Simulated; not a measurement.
This is a single-point calculation with the program on Y2Sc4O9 on the sites of the B-type structure (relaxed group C2/m); the level of theory is PBE+SOC. The cell was relaxed beforehand with r2SCAN.

```yaml
crystal:
  lattice:
    - [6.8327836194, -1.6391227178, -0.0658594443]
    - [6.8327836194, 1.6391227178, -0.0658594443]
    - [-1.5682254237, 0.0, 8.0237691477]
  atoms:
    - { symbol: "Y", position: [0.6341412345, 0.6341412345, 0.4835123817] }
    - { symbol: "Y", position: [0.3658587655, 0.3658587655, 0.5164876183] }
    - { symbol: Sc, position: [0.029984416, 0.029984416, 0.8236475216] }
    - { symbol: Sc, position: [0.6921768577, 0.6921768577, 0.1308435151] }
    - { symbol: Sc, position: [0.3078231423, 0.3078231423, 0.8691564849] }
    - { symbol: Sc, position: [0.970015584, 0.970015584, 0.1763524784] }
    - { symbol: O, position: [0.1228733031, 0.1228733031, 0.2686354494] }
    - { symbol: O, position: [0.8258449981, 0.8258449981, 0.0336941519] }
    - { symbol: O, position: [0.7843596575, 0.7843596575, 0.3674742255] }
    - { symbol: O, position: [0.4674342983, 0.4674342983, 0.3299217269] }
    - { symbol: O, position: [0.5325657017, 0.5325657017, 0.6700782731] }
    - { symbol: O, position: [0.5, 0.5, 0.0] }
    - { symbol: O, position: [0.1741550019, 0.1741550019, 0.9663058481] }
    - { symbol: O, position: [0.2156403425, 0.2156403425, 0.6325257745] }
    - { symbol: O, position: [0.8771266969, 0.8771266969, 0.7313645506] }
kpoints:
  mp_grid: { grid: [8, 8, 4] }
  band_path:
    path:
      - [0.0, 0.0, 0.0]
      - [-0.264992925, 0.264992925, 0.0]
      - [-0.735007075, -0.264992925, 0.0]
      - [-0.5, -0.5, 0.0]
      - [-0.5, -0.5, 0.5]
      - [-0.740051262, -0.259948738, 0.5]
      - [-0.259948738, 0.259948738, 0.5]
      - [0.0, 0.0, 0.5]
      - [-0.5, 0.0, 0.5]
    npoints: 1
hamiltonian:
  xc: pbe
scf:
  occupations: { method: fixed }
  n_extra_bands: 14
magnetization:
  noncollinear: true
  spin_orbit: true
output:
  forces: true
  stress: true
  eigenvalues: true
```

The output follows, shortened, with numbered blanks.
```
Functional definition: PBE
Crystal: 15 atoms, lattice volume = 179.390 Å³
Basis set: ecut = 420 eV, 3525 PW (Γ), FFT grids on a1−a2, a2, a3
Bands: 134, of which v1, the nominal top of the filled ones, is band 120 counted from 1 (119 counted from 0)
Symmetry: 4 space group operations + 4 with time reversal
Magnetic group: BNS 12.59 (UNI 66)
k-points: 78 of 256
preconditioner: auto → Resta (q_TF=auto, 2.551 Å⁻¹)  ε∞=4.1  [insulator: Δε(μ)=2.983 eV  ℏωp=28.8 eV]
SCF 1 converged in 11 iterations: F = -21379.318162 eV  dr2 = 1.84e-8
NSCF: frozen V_eff on 9 k-points
SCF converged after 11 iterations
Free energy (F): -21379.318162 eV
Fermi energy:    9.517424 eV
--- Forces (eV/Å), atoms counted from 1 ---
[1]
--- Stress (GPa, compression-positive) ---
[2]
--- Band table (eV; the first three rows and the last of 78) ---
  k-point 0: bands = […, 9.0310, 9.0310, 9.1011, 9.1011, 9.3744, 9.3744, 9.5174, 9.5174, 13.2172, 13.2172, 13.6748, 13.6748, 13.8221, 13.8221, …]
  k-point 1: bands = […, 8.9800, 8.9800, 9.1580, 9.1580, 9.2015, 9.2015, 9.4715, 9.4715, 13.2812, 13.2812, 13.6438, 13.6438, 13.8543, 13.8543, …]
  k-point 2: bands = […, 8.9085, 8.9085, 8.9185, 8.9185, 9.2982, 9.2982, 9.3912, 9.3912, 13.3660, 13.3660, 13.6413, 13.6413, 13.8173, 13.8173, …]
  k-point 77: bands = […, 8.9796, 8.9796, 9.0603, 9.0603, 9.1290, 9.1290, 9.3625, 9.3625, 13.2897, 13.2897, 13.4445, 13.4445, 13.9277, 13.9277, …]
```

Problem. Fill in the blanks. They hold the forces, the stress.

Solution.
```
[1]
  atom   1  Y     -0.02400      0.00000    -0.00091
  atom   2  Y       0.02400      0.00000      0.00091
  atom   3  Sc      0.00153      0.00000    -0.01614
  atom   4  Sc    -0.00310      0.00000    -0.01059
  atom   5  Sc      0.00310      0.00000      0.01059
  atom   6  Sc    -0.00153      0.00000      0.01614
  atom   7  O       0.03191      0.00000      0.03682
  atom   8  O     -0.02034      0.00000      0.01198
  atom   9  O       0.03695      0.00000    -0.00135
  atom  10  O     -0.02056      0.00000      0.03883
  atom  11  O       0.02056      0.00000    -0.03883
  atom  12  O       0.00000      0.00000      0.00000
  atom  13  O       0.02034      0.00000    -0.01198
  atom  14  O     -0.03695      0.00000      0.00135
  atom  15  O     -0.03191      0.00000    -0.03682
[2]
        3.131688       0.000000      -0.023669
        0.000000       3.120180       0.000000
       -0.023669       0.000000       3.035080
  P = ⅓ Tr σ = 3.0956 GPa (30.956 kbar)
```

It took 13 s on 1 × NVIDIA H100 80GB HBM3 with 2 threads of AMD EPYC 7R13 Processor (Zen 3), on a shared host, load about 2.2 per core; peak host memory 1.6 GiB.

No magnetic order and no zero-point or thermal motion; the cell was built from a prototype and may be hypothetical.
